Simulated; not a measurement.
Level of theory: DFT PBE, scalar-relativistic, plane waves, PAW. All cells share a 420 eV cutoff and Γ-centred k meshes spaced at most about 0.3 Å⁻¹ (about 0.25 or finer for metals, 2π included). No spin polarisation.

Each guess is relaxed in cell and atoms at zero pressure, on a coarse mesh first where it starts far from rest and then on a converged one. The steps can't lower the symmetry of the start, but it can rise. Energies are static (0 K, no zero-point motion).

Two unrelaxed guesses for SnO3:

A.

```
Sn O
1.0
     0.00000    4.03138    4.03138
     4.03138    0.00000    4.03138
     4.03138    4.03138    0.00000
Sn O
2 6
Cartesian
  2.0157 2.0157 2.0157
  6.0471 6.0471 6.0471
  1.8781 4.0314 4.0314
  6.1847 4.0314 4.0314
  4.0314 1.8781 4.0314
  4.0314 6.1847 4.0314
  4.0314 4.0314 1.8781
  4.0314 4.0314 6.1847
```

B.

```
Sn O
1.0
     5.41983    0.00000    0.00000
    -2.70991    4.69371    0.00000
     0.00000    0.00000    4.35400
Sn O
2 6
Cartesian
  2.7099 1.5646 1.0885
  0.0000 3.1292 3.2655
  1.3342 0.7703 3.2655
  4.0857 0.7703 3.2655
  2.7099 3.1531 3.2655
  1.3757 3.9234 1.0885
  -1.3757 3.9234 1.0885
  0.0000 1.5406 1.0885
```

Task: Do they relax into the same structure? If not, which is lower?

Result: No. B ends lower, by 191 meV/atom. A: Fm-3m at 16.4 Å³/atom → Pm-3m at 10.1 Å³/atom; B: P6_3/mmc at 13.8 Å³/atom → P6_3/mmc at 11.0 Å³/atom. Counting O atoms around Sn (those within 1.25 times the shortest such distance or 1.15 times the sum of covalent radii; the shortest distance is added where it is long for a bond), the end of A has Sn 12 from 2.4 Å and the end of B has Sn 6. End of A. Conventional cell: a = 3.427 Å. Around Sn lie 12 O at 2.42 Å; O is surrounded by 4 Sn at 2.42 Å and 8 O at 2.42 Å. End of B. Conventional cell: a = 4.464 Å, c = 5.086 Å. Around Sn lie 6 O at 2.23 Å and 6 O at 2.84 Å; O has 4 O at 2.19–2.28 Å, 2 Sn at 2.23 Å, 2 Sn at 2.84 Å and 4 O at 2.86 Å.

Ends held by symmetry can be saddle points. Neither end is the lowest form computed: that has space group P6_3/mmc (No. 194) and lies 0.49 eV/atom below the better end. Even the lowest of the cells shown lies +0.15 eV/atom against the elements. No dispersion correction is applied, so the spacing and binding between layers, chains or molecules are poorly described (P6_3/mmc), and this can change margins and order among such cells. Some types were kept out of the candidates beforehand, so the set may lack a known form.
